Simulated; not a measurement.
All numbers below come from DFT PBE, scalar-relativistic, plane waves, PAW. Each cell gets a short relaxation within its symmetry: 420 eV, a coarse mesh through Γ, smearing of 0.15 eV, at most 16 steps to 0.08 eV/Å and 0.8 GPa. Magnetic atoms start with parallel moments. Energies are free energies per atom, good to about 0.1 eV/atom between metallic cells, end volumes are rough, and groups of ends are read at 0.1 Å.

Two unrelaxed guesses for InMoSe3:

A.

```yaml
crystal:
  lattice:
    - [6.85230, 0.00000, 0.00000]
    - [-3.42615, 5.93427, 0.00000]
    - [0.00000, 0.00000, 5.73871]
  atoms:
    - { symbol: In, position: [0.33333, 0.66667, 0.75000] }
    - { symbol: In, position: [0.66667, 0.33333, 0.25000] }
    - { symbol: Mo, position: [0.00000, 0.00000, 0.00000] }
    - { symbol: Mo, position: [0.00000, 0.00000, 0.50000] }
    - { symbol: Se, position: [0.15450, 0.84550, 0.25000] }
    - { symbol: Se, position: [0.30900, 0.15450, 0.75000] }
    - { symbol: Se, position: [0.15450, 0.30900, 0.25000] }
    - { symbol: Se, position: [0.84550, 0.15450, 0.75000] }
    - { symbol: Se, position: [0.69100, 0.84550, 0.25000] }
    - { symbol: Se, position: [0.84550, 0.69100, 0.75000] }
```

B.

```yaml
crystal:
  lattice:
    - [4.50830, 0.00000, 0.00000]
    - [-2.25415, 3.90431, 0.00000]
    - [0.00000, 0.00000, 7.86306]
  atoms:
    - { symbol: In, position: [0.00000, 0.00000, 0.50000] }
    - { symbol: Mo, position: [0.00000, 0.00000, 0.00000] }
    - { symbol: Se, position: [0.50000, 0.00000, 0.00000] }
    - { symbol: Se, position: [0.00000, 0.50000, 0.00000] }
    - { symbol: Se, position: [0.50000, 0.50000, 0.00000] }
```

Question: Which is lower as given, and which after relaxing?

Answer: As given, A is lower by 2.73 eV/atom. Relaxed, A is lower by 0.66 eV/atom, so the order holds. A goes from P6_3/mmc at 23.3 Å³/atom to P6_3/mmc at 26.9 Å³/atom and gains 0.42 eV/atom. B goes from P6/mmm at 27.7 Å³/atom to P6/mmm at 30.3 Å³/atom and gains 2.49 eV/atom. The closest pair in A goes from Mo–Se at 2.33 Å to Mo–Se at 2.55 Å. The closest pair in B goes from Mo–Se and Se–Se at 2.25 Å to In–Mo at 2.75 Å. At the end: counting Se atoms around In and Mo (those within 1.25 times the shortest such distance or 1.15 times the sum of covalent radii, 1.27 where that leaves under three; the shortest distance is added where it exceeds 1.18 times the sum of covalent radii), A has In 12 from 3.6 Å, Mo 6 and B has In 12 from 3.9 Å, Mo 6. The lowest end among all the guesses of this search lies 0.22 eV/atom under the better of the two.

Other magnetic orders may lie lower.

Timing: of two of the runs behind this (PBE cell relaxation; inputs of 5 to 10 atoms), the shorter needed 82 s of wall time and the longer 2.1 min, on one thread of AMD EPYC 7R43 (Zen 3). Launch command: `dft run input.yaml --threads 1 --pin off --max-ram 2560MiB --backend cpu --events-out ev --progress --plain --runs-dir out`. The hosts were shared, so the times are rough. The program was a development build.
